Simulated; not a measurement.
Computed with DFT PBE, scalar-relativistic, plane waves, PAW, and for the lanthanide a 4f-in-core norm-conserving potential. Settings: cutoff 690 eV, Γ-centred meshes spaced at most about 0.3 Å⁻¹, and about 0.25 Å⁻¹ or finer for metals (2π included), Gaussian smearing. No spin polarisation.

Temperature and zero-point effects are left out.

Two relaxed structures of SmF:

1.

```
Sm F
1.0
     3.76671    0.00000    0.00000
    -1.88336    3.26207    0.00000
     0.00000    0.00000    4.46481
Sm F
1 1
Direct
  0.00000 0.00000 0.50000
  0.00000 0.00000 0.00000
```

2.

```
Sm F
1.0
     1.53817   -3.50513    0.00000
     1.53817    3.50513    0.00000
     0.00000    0.00000    3.92866
Sm F
1 1
Direct
  0.00000 0.00000 0.50000
  0.50000 0.50000 0.00000
```

**Question.** Which would you expect to be lower, and how large is the difference?

**Answer.** Cell 1 is lower, by 114 meV/atom. Cell 1 has space group P6/mmm (No. 191), 27.4 Å³/atom and no gap on its mesh; cell 2 has space group Cmmm (No. 65), 21.2 Å³/atom and no gap. Counting F atoms around Sm (those within 1.25 times the shortest such distance or 1.15 times the sum of covalent radii, 1.27 where that leaves under three), cell 1 has Sm 2 and cell 2 has Sm 4. The lower one is the more open, so pressure narrows the difference. Origin: cell 1, invented; cell 2, invented, then shaken at random and relaxed again.

Cells relaxed within their symmetry can be saddle points.

The lanthanide is trivalent by construction, without f bands, f moments or other valences.
